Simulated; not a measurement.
Theory: DFT PBE, scalar-relativistic, plane waves, PAW. All cells share a 420 eV cutoff and Γ-centred k meshes spaced about 0.3 Å⁻¹ or finer (0.25 for metals, 2π included). Collinear spin where magnetic atoms keep a moment.

These are static total energies at zero pressure.

Compare these two cells of HWCl6, each relaxed at this level.

1. (ferromagnetic moments up to 0.5 μB)

```cif
data_structure
_symmetry_space_group_name_H-M 'P-1'
_symmetry_Int_Tables_number 2
_cell_length_a 6.4082
_cell_length_b 6.7729
_cell_length_c 7.0262
_cell_angle_alpha 66.369
_cell_angle_beta 66.771
_cell_angle_gamma 72.340
_cell_volume 252.88
loop_
_atom_site_label
_atom_site_type_symbol
_atom_site_symmetry_multiplicity
_atom_site_Wyckoff_symbol
_atom_site_fract_x
_atom_site_fract_y
_atom_site_fract_z
_atom_site_occupancy
H1 H 1 d 0.50000 0.00000 0.00000 1
W1 W 1 a 0.00000 0.00000 0.00000 1
Cl1 Cl 2 i 0.74191 0.00298 0.82024 1
Cl2 Cl 2 i 0.17695 0.25734 0.68661 1
Cl3 Cl 2 i 0.25481 0.72272 0.87355 1
```

2. (ferromagnetic moments up to 0.9 μB)

```cif
data_structure
_symmetry_space_group_name_H-M 'R-3m:H'
_symmetry_Int_Tables_number 166
_cell_length_a 10.3179
_cell_length_b 10.3179
_cell_length_c 8.9961
_cell_angle_alpha 90.000
_cell_angle_beta 90.000
_cell_angle_gamma 120.000
_cell_volume 829.40
loop_
_atom_site_label
_atom_site_type_symbol
_atom_site_symmetry_multiplicity
_atom_site_Wyckoff_symbol
_atom_site_fract_x
_atom_site_fract_y
_atom_site_fract_z
_atom_site_occupancy
H1 H 3 b 0.00000 0.00000 0.50000 1
W1 W 3 a 0.00000 0.00000 0.00000 1
Cl1 Cl 18 h 0.22799 0.77201 0.51868 1
```

Question: Which would you expect to be lower, and how large is the difference?

Answer: Cell 1 is lower, by 245 meV/atom. Cell 1 has space group P-1 (No. 2), 31.6 Å³/atom and no gap on its mesh; cell 2 has space group R-3m (No. 166), 34.6 Å³/atom and a gap of 1.63 eV. In cell 1, around H lie 2 Cl at 1.57 Å; W has 6 Cl at 2.31–2.44 Å; around Cl on its first site lie 1 H at 1.57 Å and 1 W at 2.44 Å; 2 more sites not described. In cell 2, H is surrounded by 6 Cl at 3.68 Å, 6 Cl at 4.08 Å and 2 W at 4.50 Å (long contacts); W has 6 Cl at 2.31 Å and 2 H at 4.50 Å; around Cl lie 1 W at 2.31 Å, 4 Cl at 3.26 Å, 1 H at 3.68 Å, 3 Cl at 3.99–4.09 Å and 1 H at 4.08 Å. Both come from trial cells of a structure search.

No dispersion correction is applied, so the spacing and binding between layers, chains or molecules are poorly described (P-1, R-3m), and this can change margins and order among such cells. Spin–orbit coupling, which can matter for W, is left out. Kohn–Sham gaps at this level usually fall short of measured ones. With hydrogen, zero-point motion can shift such differences by 10 meV/atom or more. The magnetic state reached may not be the lowest. Cells relaxed within their symmetry can be saddle points. Some structure types and database cells were kept out of the candidates from the start, so a known form may be missing.

Cost: of two of the runs behind this (PBE cell relaxation; inputs of 8 atoms), the shorter needed 91 s of wall time and the longer 4.8 min, on 1 to 4 threads of Intel Xeon Platinum 8259CL (Skylake/Cascade Lake). Launch command of the longer: `dft run input.yaml --threads 4 --pin off --max-ram 10240MiB --backend cpu --events-out ev --progress --plain --runs-dir out`. The hosts were shared, so the times are rough. The program was a development build.
